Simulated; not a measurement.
Computed with DFT PBE, scalar-relativistic, plane waves, PAW. All cells share a 420 eV cutoff and Γ-centred k meshes spaced at most about 0.3 Å⁻¹ (about 0.25 or finer for metals, 2π included). No spin polarisation.

All energies are static (0 K, no zero-point motion).

Question: Order these relaxed structures of Ti2Te2Se by energy, lowest first, with the energy over the lowest of them.
A.

```xyz
5
Lattice="3.8098 0.0000 0.0000 0.0000 3.8098 0.0000 0.0000 0.0000 8.7068" Properties=species:S:1:pos:R:3 pbc="T T T"
Ti    1.9049    0.0000    4.3534
Ti    0.0000    1.9049    4.3534
Te    1.9049    1.9049    6.4352
Te    1.9049    1.9049    2.2716
Se    0.0000    0.0000    0.0000
```

B.

```xyz
5
Lattice="2.3867 -6.8243 0.0000 2.3867 6.8243 0.0000 0.0000 0.0000 3.6022" Properties=species:S:1:pos:R:3 pbc="T T T"
Ti    2.3867   -4.4115    0.0000
Ti    2.3867    4.4115    0.0000
Te    2.3867   -2.2093    1.8011
Te    2.3867    2.2093    1.8011
Se    0.0000    0.0000    0.0000
```

Answer: B (0 meV/atom), A (598 meV/atom). Forms: B Cmmm; A P4/mmm. Counting Se or Te atoms around Ti (for each partner element, those within 1.25 times its shortest distance or 1.15 times the sum of covalent radii, where it is the nearest in units of that sum or under 1.3): B has Ti 7; A has Ti 4. Both come from invented guesses.

Weakly bound directions are ill-defined at this level, which has no dispersion term (P4/mmm), and this can change margins and order among such cells. These runs have no spin–orbit coupling, which can matter for Te. Cells relaxed within their symmetry can be saddle points. Some types were kept out of the candidates beforehand, so the set may lack a known form.
